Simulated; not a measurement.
# LiCoO2: the cost of one run

Method: DFT PBE+U, scalar-relativistic, plane waves, PAW.

## (1) Starting point

Symmetry: R-3m, No. 166, trigonal system. Conventional cell: a = 2.815 Å, b = 2.815 Å, c = 14.052 Å, α = 90.00°, β = 90.00°, γ = 120.00°. Li (site symmetry -3m) has 6 O at 2.09 Å as nearest neighbours. Around Co (site symmetry -3m) lie 6 O at 1.92 Å. O (site symmetry 3m) is surrounded by 3 Co at 1.92 Å and 3 Li at 2.09 Å.

As a file:

```
CELL_PARAMETERS angstrom
1.40750 0.81262 4.68387
-1.40750 0.81262 4.68387
0.00000 -1.62524 4.68387
ATOMIC_POSITIONS crystal
Li 0.00000 0.00000 0.00000
Co 0.50000 0.50000 0.50000
O 0.23970 0.23970 0.23970
O 0.76030 0.76030 0.76030
```

Source of the structure: the Crystallography Open Database.

(A quick probe on a coarse mesh, which set the mesh and smearing, is not shown.)

## (3) The relaxation

Contents of input.yaml:

```yaml
crystal:
  lattice:
    - [1.4075, 0.8126205039, 4.6838666667]
    - [-1.4075, 0.8126205039, 4.6838666667]
    - [0.0, -1.6252410078, 4.6838666667]
  atoms:
    - { symbol: Li, position: [0.0, 0.0, 0.0] }
    - { symbol: Co, position: [0.5, 0.5, 0.5] }
    - { symbol: O, position: [0.2397, 0.2397, 0.2397] }
    - { symbol: O, position: [0.7603, 0.7603, 0.7603] }
basis:
  ecutwfc: 420
kpoints:
  mp_grid: { grid: [12, 12, 12] }
hamiltonian:
  xc: pbe
  hubbard: { sites: [{ species: Co, l: d, u_eff: 3.32 }] }
scf:
  occupations: { method: gaussian, width: 0.02 }
output:
  forces: true
  stress: true
  eigenvalues: true
  write_density: true
  write_potential: true
  elf: true
  volumetric_format: npy
relax:
  adjacent_minimum: "off"
  f_tol: 0.005
  max_steps: 80
  cell: { stress_tol: 0.05 }
```

On the command line:

```bash
$ dft run input.yaml --threads 1 --pin off --max-ram 2560MiB --backend cpu --events-out ev --progress --plain --runs-dir out
```

Q: Estimate wall time and peak memory on 1 thread of Intel Xeon Platinum 8375C at 2.90GHz (Ice Lake), shared host.

About 67 s, with a peak of 0.52 GiB.
